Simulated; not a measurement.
Which arrangement of a defect in monoclinic HfO2 is lowest?

Calculated with an electronic-structure code (density functional theory, PAW, plane waves); no spin–orbit coupling unless a column names it. Supercell Hf32O63H, charge +1, a = 10.192 Å, b = 10.353 Å, c = 10.541 Å, α = 90.00°, β = 99.61°, γ = 90.00°, the single k point (¼, ¼, ¼) without its symmetry partners. All starts hold the same atoms, so total energies compare directly. Each was relaxed with PBEsol in a fixed cell; other functionals are single points on PBEsol atoms.

Starts (places in fractions of the cell):
- start 1: an O vacancy and H started in the widest void, 0.89 Å apart on the ideal sites at (0.464, 0.419, 0.580; 0.421, 0.480, 0.615)
- start 2: H started on an O site at (0.276, 0.629, 0.510)

Problem. Which start is likely to end lowest, and by about how much?

Solution. PBEsol: start 1, by 0.44 eV over the next; HSE06: start 1, by 0.48 eV over the next.

```
  start  PBEsol energy above the lowest (eV)  HSE06 energy above the lowest (eV)  moment (μB; PBEsol, HSE06)        nearest atoms at the end (Å)
start 1                                 0.00                                0.00                 0 (no spin)   Hf 2.10, Hf 2.17, Hf 2.17, O 2.44
start 2                                 0.44                                0.48                 0 (no spin)  Hf 2.18, Hf 2.20, Hf 2.32, Hf 2.36
```

The functionals agree on the lowest. By HSE06 the Boltzmann weight of the second against the lowest is about 0.004 at 1000 K, before site counts and vibrations.

Nearest atoms count from the first placed atom, else from the first vacant site. Each end is a point of small forces, not tested as a minimum, and a lower structure may exist that no start reached.

Time and hardware: 5 timed runs behind this (inputs of 96 atoms) took 16 s to 2.1 min of wall time each (median 36 s), on one NVIDIA GB300 or H100 GPU, with 4 to 8 threads of AMD EPYC 7R13 or Arm Neoverse V2. Of these: PBEsol relaxation (2 runs), 16 to 36 s each; HSE06 single point (2 runs), 83 s to 2.1 min each. Each time covers all that its run computed. The hosts were shared with other jobs. The program was a development build.
